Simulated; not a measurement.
# TiTe (I4/mmm): relaxation of the atoms with PBE

Aim: the relaxation of the atoms of TiTe with PBE.

Everything below comes from runs of the program. Logs are shortened: lines on timing, memory, paths and dates and some standing lists are left out, and cuts for length are marked.

### Step 1. The cell of the first run

Symmetry: I4/mmm, No. 139, tetragonal system. Conventional cell: a = 4.313 Å, b = 4.313 Å, c = 5.978 Å, α = 90.00°, β = 90.00°, γ = 90.00°. Ti (site symmetry 4/mmm) is surrounded by 6 Te at 2.99 to 3.05 Å. Te (site symmetry 4/mmm) is surrounded by 6 Ti at 2.99 to 3.05 Å.

The cell comes from a database or a generator and needn't be the stable form of this composition.

### Step 2. Relaxation of the atoms, PBE (strained by -2 %)

input.yaml

```yaml
crystal:
  lattice:
    - [0.0, 3.05006681, 3.05006681]
    - [2.9890654738, 0.0, 3.05006681]
    - [2.9890654738, 3.05006681, 0.0]
  atoms:
    - { symbol: Ti, position: [0.5, 0.5, 0.5] }
    - { symbol: Te, position: [0.0, 0.0, 0.0] }
hamiltonian:
  xc: pbe
  pseudopotentials: { kind: paw }
kpoints:
  mp_grid: { grid: [8, 8, 8] }
scf:
  occupations: { method: fermi_dirac, width: 0.05 }
output:
  forces: true
  stress: true
  eigenvalues: true
relax:
  f_tol: 0.01
  max_steps: 40
```

Potentials or basis: built-in PAW.

Launch:

```console
dft run input.yaml --threads 2 --pin off --max-ram 5632MiB --backend cpu --events-out ev --progress --plain --runs-dir out
```

What it wrote:

```text
Warning: output.stress: scf.convergence.dr2_threshold = 1e-7 eV (the SCF's general default) is looser than the 2e-10 eV advised for a printed stress (1e-10 eV for each atom of the cell: 2). What an SCF threshold leaves in a stress goes as its square root, and in the free energy as the threshold itself, and one threshold admits the most on a small cell: of the crystals measured, under no hybrid functional and no lock of the moments, on runs that ended without the residual-converged pass, on stresses that held no estimate of that error, the worst erred by over 100 MPa in a component at 1e-7 eV an atom and by under 5 at 1e-10. Every solve of this run answers to scf.convergence.dr2_threshold, and the tensor of one is reported: a single SCF on the reported geometry and on this run's grids (its basis.xc_grid and basis.ecutrho_ratio typed), with scf.convergence.dr2_threshold at 2e-10 eV or tighter, prints it and tightens no other solve. Else set scf.convergence.dr2_threshold to 2e-10 eV or tighter. The threshold is an SCF's pass mark: one that does not reach it within its budget of iterations ends unconverged, or closes short of it on a stop that the run arms, and scf.convergence.dr2_threshold's page says what that costs each kind of run
Warning: RAYON_NUM_THREADS=2 ignored (pool sized by the plan → 2); use --threads N
Engine: dft, aarch64-unknown-linux-gnu
Pseudopotentials: kind: paw
Pseudopotential: Ti, paw, valence charge 12, recommended cutoff 420 eV (normal), Ti.paw
Pseudopotential: Te, paw, valence charge 16, recommended cutoff 420 eV (normal), Te.paw
Functional definition: PBE
  parameter kappa = 0.804
  parameter beta = 0.06672455060314922
  exchange = pbe_x(kappa = kappa, mu = beta*pi^2/3)
  correlation = pbe_c(beta = beta)
Crystal: 2 atoms, lattice volume = 55.614 Å³
Basis set: ecut = 420 eV, 1065 PW (Γ), exchange–correlation on 60×60×60 points (8 copies of the dense FFT grid, shifted against one another)
Bands: 18, of which v1, the nominal top of the filled ones, is band 14 counted from 1 (13 counted from 0)
Symmetry: 16 space group operations
Space group: I4/mmm (ITA 139), of the structure as read, at distance tolerance 3.8e-5 Å
k-points: 59 of 512
Non-local potential: Ti, projectors of the file, l = 0: 3, l = 1: 2, l = 2: 3, l = 3: 1
Non-local potential: Te, projectors of the file, l = 0: 2, l = 1: 2, l = 2: 2, l = 3: 2
PAW form: soft (Blöchl's): semilocal exchange-correlation on the pseudo side does not see the compensation charge
PAW one-centre angular grid: Ti, 590 points (default); XC on 64 Gauss nodes
PAW one-centre angular grid: Te, 590 points (default); XC on 64 Gauss nodes
Initial density: superposition of atomic densities (neutral atoms: chi_scale 0, normalization atom), corrected by the library's trained network
Initial wavefunctions: pseudopotential atomic-orbital guess
Functional: x = pbe(κ = 0.804, μ = 0.2195149727645171), c = pbe(β = 0.06672455060314922)
SCF iter   1: F=—  HF=-9479.881441 eV  |F-HF|=—  |Δ(HF+E_count)|=         —  Δρ=1.33e-3  dr2=6.33e-4  ethr=1.77e-3  ⟨swp⟩=6.1  Hψ=12000  notcnv=0
automatic band count: the SCF goes on with 22 bands, as 18 were too few: the levels above may hold too much charge
preconditioner: auto → Kerker (q_TF=auto, 2.433 Å⁻¹)  [metal: Δε(μ)=0.021 eV  Ē_g=7.754 eV  σ=0.050 eV  W_gap=0.11  n_scr=14 (ndim 8)  ℏωp=15.7 eV  f_vac=0.000  D(μ)=4.63/eV (n_scr^D=58)]
SCF iter   2: F=—  HF=-9479.881454 eV  |F-HF|=—  |Δ(HF+E_count)|=   1.34e-5  Δρ=8.12e-4  dr2=2.08e-4  ethr=2.26e-6  ⟨swp⟩=2.1  Hψ=2513  notcnv=0  defer=4
SCF iter   3: F=—  HF=-9479.881695 eV  |F-HF|=—  |Δ(HF+E_count)|=   2.41e-4  Δρ=3.27e-4  dr2=3.19e-5  ethr=7.42e-7  ⟨swp⟩=3.0  Hψ=2133  notcnv=0  defer=4
SCF iter   4: F=—  HF=-9479.881765 eV  |F-HF|=—  |Δ(HF+E_count)|=   6.96e-5  Δρ=9.49e-5  dr2=2.78e-6  ethr=1.14e-7  ⟨swp⟩=2.0  Hψ=1568  notcnv=0  defer=4
SCF iter   5: F=—  HF=-9479.881767 eV  |F-HF|=—  |Δ(HF+E_count)|=   2.33e-6  Δρ=1.93e-5  dr2=1.47e-7  ethr=9.93e-9  ⟨swp⟩=2.0  Hψ=2066  notcnv=0  defer=4
SCF iter   6: F=-9479.881767 eV  HF=-9479.881767 eV  |F-HF|=1.33e-8  |Δ(HF+E_count)|=   5.92e-8  Δρ=5.45e-6  dr2=1.08e-8  ethr=3.57e-10  ⟨swp⟩=6.3  Hψ=5213  notcnv=0
SCF 1 converged in 6 iterations: F = -9479.881767 eV  dr2 = 1.08e-8
relax step   1: F+E_penalty+E_count = -9479.88176692 eV  Δ(F+E_penalty+E_count) = +0.000e0 eV  max|allowed force component| = 0.000e0 eV/Å  Δτ_max = 0.0000 Å  (6 SCF iters, accepted)
SCF converged after 6 iterations
Free energy (F): -9479.881767 eV
Harris-Foulkes:  -9479.881767 eV  (|F-HF|=1.33e-8)
Internal energy: -9479.842045 eV  (E = F + TS)
E sigma→0 (E₀):  -9479.861906 eV
Entropy (-TS):   -0.039722 eV (-19.861 meV/atom)
Fermi energy:    10.172750 eV
--- Per-component energies (eV) ---
  E_band       = -458.377493
  E_kinetic    = 447.792809
  E_local      = -2213.089226  (includes V_loc(G=0)·N_el)
  E_nonlocal   = -298.458273
  E_hartree    = 1190.661245
  E_xc         = -218.949844
  E_vxc        = -222.429602  (∫ρ·V_xc dr)
  E_paw        = -5711.743870  (= ΣΔE_a)
  E_vpaw       = -553.520585  (= ΣTr[D̂ρ^β])
  E_aug_tail   = -0.000070  (compensation charges beyond the density's cutoff)
  E_ewald      = -2676.054816
  E_smearing   = -0.039722  (= −TS)
  E_closure    = -0.000000  (closes the sum)
  Σ components = -9479.881767   (vs F -9479.881767, Δ=0.00e0)
--- Forces (eV/Å), atoms counted from 1 ---
  atom   1  Ti     0.00000000     0.00000000     0.00000000
  atom   2  Te     0.00000000     0.00000000     0.00000000
  max |Σ_I F_I| component: 0.00e0 eV/Å
--- Stress (GPa, compression-positive) ---
       -9.480289       0.000000       0.000000
        0.000000     -10.458116       0.000000
        0.000000       0.000000     -10.458116
  P = ⅓ Tr σ = -10.1322 GPa (-101.322 kbar)
--- Band table (eV; the first three rows and the last of 59) ---
  k-point 0: bands = ["-47.7653", "-27.3406", "-27.3367", "-27.3273", "-27.3230", "-27.3230", "-24.0306", "-24.0300", "-24.0300", "-2.5120", "8.6360", "8.6853", "8.6853", "9.6531", "9.6531", "9.7384", "9.8244", "9.8330", "11.7549", "17.0546", "17.6469", "17.6556"]
  k-point 1: bands = ["-47.7652", "-27.3409", "-27.3371", "-27.3272", "-27.3229", "-27.3228", "-24.0318", "-24.0299", "-24.0298", "-2.3968", "7.5715", "8.1541", "8.1713", "9.7734", "9.8092", "9.9062", "10.4232", "10.4405", "12.6369", "16.2214", "17.1978", "17.3588"]
  k-point 2: bands = ["-47.7650", "-27.3414", "-27.3379", "-27.3269", "-27.3226", "-27.3224", "-24.0356", "-24.0292", "-24.0289", "-2.0890", "6.0180", "7.5129", "7.5224", "10.0227", "10.0452", "10.0982", "11.3643", "11.4035", "13.3714", "15.9437", "16.0253", "16.2726"]
  k-point 58: bands = ["-47.7646", "-27.3405", "-27.3381", "-27.3254", "-27.3222", "-27.3222", "-24.0364", "-24.0364", "-24.0321", "-1.3862", "5.8294", "5.8294", "6.1310", "10.3456", "10.3456", "10.4024", "10.6760", "10.7793", "14.6602", "15.5338", "16.3508", "16.3508"]
--- Relaxed structure (1 steps of the walk, 1 accepted, 0 SCFs on fresh bases) ---
  F+E_penalty+E_count = -9479.88176692 eV   max|allowed force component| = 0.000e0 eV/Å
  atoms:
    - { symbol: Ti, position: [0.4999999999999999, 0.5, 0.5] }
    - { symbol: Te, position: [0.0, 0.0, 0.0] }
```

Run time: 2.6 s. Hardware: 2 threads of Arm Neoverse V1, shared host; peak memory 0.38 GiB.

Results:

| Item | Value |
| --- | --- |
| Free energy | -9479.8818 eV |
| Pressure after relaxing | -10.1 GPa |
| Band gap on the k mesh | none (metal or under the smearing width) |

Final structure:
```
Ti Te
1.0
     0.00000    3.05007    3.05007
     2.98907    0.00000    3.05007
     2.98907    3.05007    0.00000
Ti Te
1 1
Direct
  0.50000 0.50000 0.50000
  0.00000 0.00000 0.00000
```

Caveat: the relaxation stopped at its first step, so nothing moved; the thresholds are loose for stress. Spin-orbit coupling is left out, which matters for the levels of Te.
